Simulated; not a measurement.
Se₃Br: from a trial structure to a relaxed crystal

The calculation used DFT PBE, scalar-relativistic, plane waves, PAW. Cutoff 420 eV, Γ-centred k mesh, Gaussian smearing, no spin polarisation in the final step.

Se₃Br was placed on the anti-AlF3 structure type (R-3c, No. 167), with Br in place of Al, Se in place of F, at a guessed volume.

```
Se Br
1.0
     3.53131    2.03880    5.94279
    -3.53131    2.03880    5.94279
     0.00000   -4.07761    5.94279
Se Br
6 2
Cartesian
  -0.5120 -2.0388 7.4285
  2.0217 0.5760 7.4285
  -1.5096 1.4628 7.4285
  0.5120 2.0388 10.3999
  -2.0217 -0.5760 10.3999
  1.5096 -1.4628 10.3999
  0.0000 0.0000 8.9142
  0.0000 0.0000 0.0000
```

Cell and atoms relax at zero pressure; the relaxation can't lower the symmetry of the start.

The zero of energy is the elements' standard structures at the same level; no fitted shifts are applied.

Question: Which crystal results?

Answer: It ends in R-3m (No. 166). Conventional cell: a = 5.464 Å, c = 15.624 Å. Around Se lie 4 Se at 2.73 Å and 2 Br at 3.04 Å; Br is coordinated by 6 Se at 3.04 Å.

Space group R-3m:H (No. 166). a = 5.464 Å, b = 5.464 Å, c = 15.624 Å, α = 90.00°, β = 90.00°, γ = 120.00°
| atom | site | symmetry | x | y | z |
| --- | --- | --- | --- | --- | --- |
| Se | 9d | .2/m | 0.1667 | 0.8333 | 0.8333 |
| Br | 3a | -3m | 0.0000 | 0.0000 | 0.0000 |

Question: What are its volume, energy, density and gap?

Answer: The volume per atom is 33.66 Å³. The density is 3.91 g/cm³, the energy over the elements is 0.40 eV/atom and the gap on the 12×12×12 mesh is 0 eV (a metal).

The final run used a 12×12×12 mesh on its 8-atom cell and 0.10 eV smearing. The k mesh leaves about 4 meV/atom of noise in metals. A structure relaxed within its symmetry needn't be a true minimum.

Cost: 3 runs of about 16 core-minutes in all, on Intel Xeon 6975P-C (Granite Rapids) (shared hosts).